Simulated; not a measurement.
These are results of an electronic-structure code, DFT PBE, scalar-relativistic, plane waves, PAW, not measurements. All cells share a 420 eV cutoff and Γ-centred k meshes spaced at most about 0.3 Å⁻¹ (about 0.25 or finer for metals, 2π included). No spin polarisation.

These are static total energies at zero pressure.

Question: Order these relaxed structures of Bi2Pb3 by energy, lowest first, with the energy over the lowest of them.
A.

```
Bi Pb
1.0
     5.03963    0.00000    0.00000
     0.00000    5.03963    0.00000
     0.00000    0.00000    7.75887
Bi Pb
2 3
Direct
  0.50000 0.50000 0.22098
  0.00000 0.00000 0.66158
  0.50000 0.00000 0.95977
  0.00000 0.50000 0.95977
  0.50000 0.50000 0.62246
```

B.

```
Bi Pb
1.0
     4.80130    0.00000    0.00000
    -2.40065    4.15805    0.00000
     0.00000    0.00000   10.25114
Bi Pb
2 3
Cartesian
  0.0000 0.0000 8.6759
  0.0000 0.0000 1.5752
  2.4006 1.3860 7.1584
  2.4006 1.3860 3.0928
  0.0000 0.0000 5.1256
```

Answer: A (0 meV/atom), B (37 meV/atom). Forms: A P4mm; B P-6m2. Counting all near atoms (those within 1.25 times the shortest distance at each site; a plus sign parts nearer from farther groups; a slash parts the counts of unlike sites): A has Bi 5/8, Pb 1+8/10; B has Bi 4+1, Pb 6/8. Both come from invented guesses. The lowest form computed isn't among them: it has space group P-1 (No. 2), 35.8 Å³/atom and lies 59 meV/atom below the best shown. Even the lowest of the cells shown lies +0.13 eV/atom against the elements.

These runs have no spin–orbit coupling, which can matter for Bi and Pb. Cells relaxed within their symmetry can be saddle points. Some types were kept out of the candidates beforehand, so the set may lack a known form.
